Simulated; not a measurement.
Level of theory: DFT PBE, scalar-relativistic, plane waves, PAW. Settings: cutoff 420 eV, Γ-centred meshes spaced at most about 0.3 Å⁻¹, and about 0.25 Å⁻¹ or finer for metals (2π included), Gaussian smearing. No spin polarisation.

Each guess is relaxed in cell and atoms at zero pressure, on a coarse mesh first where it starts far from rest and then on a converged one. The steps can't lower the symmetry of the start, but it can rise. Energies are static (0 K, no zero-point motion).

Two unrelaxed guesses for Al4Ir:

A.

```cif
data_structure
_symmetry_space_group_name_H-M 'Immm'
_symmetry_Int_Tables_number 71
_cell_length_a 3.5537
_cell_length_b 5.5676
_cell_length_c 6.4380
_cell_angle_alpha 90.000
_cell_angle_beta 90.000
_cell_angle_gamma 90.000
_cell_volume 127.38
loop_
_atom_site_label
_atom_site_type_symbol
_atom_site_symmetry_multiplicity
_atom_site_Wyckoff_symbol
_atom_site_fract_x
_atom_site_fract_y
_atom_site_fract_z
_atom_site_occupancy
Al1 Al 8 l 0.00000 0.20320 0.34055 1
Ir1 Ir 2 a 0.00000 0.00000 0.00000 1
```

B.

```cif
data_structure
_symmetry_space_group_name_H-M 'P6/mmm'
_symmetry_Int_Tables_number 191
_cell_length_a 3.8510
_cell_length_b 3.8510
_cell_length_c 6.1534
_cell_angle_alpha 90.000
_cell_angle_beta 90.000
_cell_angle_gamma 120.000
_cell_volume 79.03
loop_
_atom_site_label
_atom_site_type_symbol
_atom_site_symmetry_multiplicity
_atom_site_Wyckoff_symbol
_atom_site_fract_x
_atom_site_fract_y
_atom_site_fract_z
_atom_site_occupancy
Al1 Al 3 f 0.50000 0.00000 0.00000 1
Al2 Al 1 a 0.00000 0.00000 0.00000 1
Ir1 Ir 1 b 0.00000 0.00000 0.50000 1
```

Task: Where do they end, and which end is lower?

Result: A ends lower, by 0.70 eV/atom. A: Immm at 12.7 Å³/atom → Immm at 17.4 Å³/atom; B: P6/mmm at 15.8 Å³/atom → P6/mmm at 22.0 Å³/atom. Counting all near atoms (those within 1.25 times the shortest distance at each site; a plus sign parts nearer from farther groups; a slash parts the counts of unlike sites), the end of A has Al 6+2, Ir 4+8 and the end of B has Al 6/2+6, Ir 2. End of A. Conventional cell: a = 4.705 Å, b = 5.307 Å, c = 6.957 Å. Al has 5 Al at 2.47–2.68 Å, 1 Ir at 2.61 Å and 2 Ir at 2.97 Å; Ir is surrounded by 4 Al at 2.61 Å and 8 Al at 2.97 Å. End of B. Conventional cell: a = 5.303 Å, c = 4.520 Å. Al on a site of symmetry mmm is surrounded by 6 Al at 2.65 Å; Al on a site of symmetry 6/mmm is surrounded by 2 Ir at 2.26 Å and 6 Al at 2.65 Å; Ir has 2 Al at 2.26 Å.

Ends held by symmetry can be saddle points. Neither end is the lowest form computed: that has space group P4/mmm (No. 123) and lies 0.30 eV/atom below the better end. These runs have no spin–orbit coupling, which can matter for Ir. Some candidate types were left out of the draw beforehand, so a known form may be missing.
